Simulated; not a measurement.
## BeH2 (C2/m) at 2 levels of theory

One geometry, relaxed with PBE; plane waves with PAW potentials, scalar-relativistic. No spin polarisation. Gaps are the least over mesh and band path; pressure is positive in compression.

```
Be H
1.0
     3.72199   -4.44815   -0.00178
     3.72199    4.44815   -0.00178
    -0.24066    0.00000    4.99086
Be H
6 12
Direct
  0.12820 0.41119 0.29653
  0.41119 0.12820 0.29653
  0.87180 0.58881 0.70347
  0.58881 0.87180 0.70347
  0.24873 0.75127 0.00000
  0.75127 0.24873 0.00000
  0.25958 0.25958 0.43650
  0.00000 0.50000 0.50000
  0.29574 0.60153 0.20745
  0.99192 0.27728 0.08502
  0.50000 0.00000 0.50000
  0.27728 0.99192 0.08502
  0.60153 0.29574 0.20745
  0.74042 0.74042 0.56350
  0.00808 0.72272 0.91498
  0.70426 0.39847 0.79255
  0.39847 0.70426 0.79255
  0.72272 0.00808 0.91498
```

```csv
level,cutoff (eV),k mesh,gap (eV),pressure (GPa)
PBE,420,4×4×6,5.29,0.0
```

Problem. What comes out on the same cell with r2SCAN?

Solution.
| level | cutoff (eV) | k mesh | gap (eV) | pressure (GPa) |
| --- | --- | --- | --- | --- |
| r2SCAN | 500 | 4×4×6 | 5.77 | -0.7 |

It was reached by relaxing an invented guess, and it needn't be the stable form of this composition.

Wall-clock times with 18 atoms in the input, where recorded: PBE cell relaxation, 20 s; PBE single point, 29 s; r2SCAN single point, 52 s. They ran on one thread of Intel Xeon 6975P-C (Granite Rapids). The times give a sense of scale, and aren't a controlled comparison. The hosts were shared with other jobs. The program was a development build.
